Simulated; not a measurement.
# From three elastic constants to directional properties of AlP

The calculation used DFT HSE06, scalar-relativistic, plane waves, PAW. Cutoff 420 eV, 10×10×10 k-points (Γ-centred), Fermi-Dirac smearing of 0.15 eV. No spin polarisation.

The cell is fixed (symmetry leaves no force on the atoms) and stands under 0.0 GPa:
Space group Fm-3m (No. 225). a = 5.035 Å, b = 5.035 Å, c = 5.035 Å, α = 90.00°, β = 90.00°, γ = 90.00°
```json
{"atom": "Al", "site": "4a", "symmetry": "m-3m", "x": "0.0000", "y": "0.0000", "z": "0.0000"}
{"atom": "P", "site": "4b", "symmetry": "m-3m", "x": "0.5000", "y": "0.0000", "z": "0.0000"}
```

The cell is the ideal cubic rocksalt prototype; this isn't the usual structure of the compound. In a metal, frequencies and elastic constants depend on the k mesh and the smearing, soft modes and shear constants most.

With ions relaxed, on the cubic axes: C11 = 215.9, C12 = 62.1, C44 = 63.3 GPa. The density is 3.016 g/cm³.

Question: Is the crystal stable against strain, and how anisotropic is it?

Answer: Born's conditions hold: C11 + 2C12 = 340.2, C11 − C12 = 153.8 and C44 = 63.3 GPa are all positive. B = (C11 + 2C12)/3 = 113.4 GPa. The two shear moduli are C44 and C′ = (C11 − C12)/2 = 76.9 GPa, so Zener's ratio is A = C44/C′ = 0.82: the shear C44 is the soft one, as in NaCl, KCl, the halide perovskites and the bcc metals V, Nb, Cr and Mo. The Cauchy pressure C12 − C44 is -1.2 GPa; it would vanish for pair forces between atoms on inversion centres at zero pressure, and here it is small.

Question: Give the sound speeds along the three symmetry directions.

Answer: The Christoffel equation gives ρv² for each branch:
```
direction branch                    ρv²    GPa v (m/s)
    [100]              L                    C11  215.9     8461
    [100]         T (×2) C44   63.3     4582
    [110]              L   (C11 + C12 + 2C44)/2  202.3     8191
    [110]   T, u ∥ [001]                    C44   63.3     4582
    [110]  T, u ∥ [1-10]          (C11 − C12)/2   76.9     5049
    [111]              L  (C11 + 2C12 + 4C44)/3  197.8     8099
    [111]         T (×2) (C11 − C12 + C44)/3   72.4     4898
```

Question: How does Young's modulus depend on direction?

Answer: Inverting gives S11 = 5.314, S12 = -1.188, S44 = 15.795 TPa⁻¹. Along a unit vector (l, m, n), 1/E = S11 − 2(S11 − S12 − S44/2)(l²m² + m²n² + n²l²), where the last bracket is 0, 1/4 and 1/3 for [100], [110] and [111]: E = 188, 166 and 160 GPa. With A < 1 the cube edge is stiffest. For a film on (001), the biaxial modulus is C11 + C12 − 2C12²/C11 = 242 GPa and the normal strain is −2C12/C11 = -0.58 times the in-plane one.

Cost: 2 runs of about 14 core-minutes in all, on Arm Neoverse V2 (shared hosts).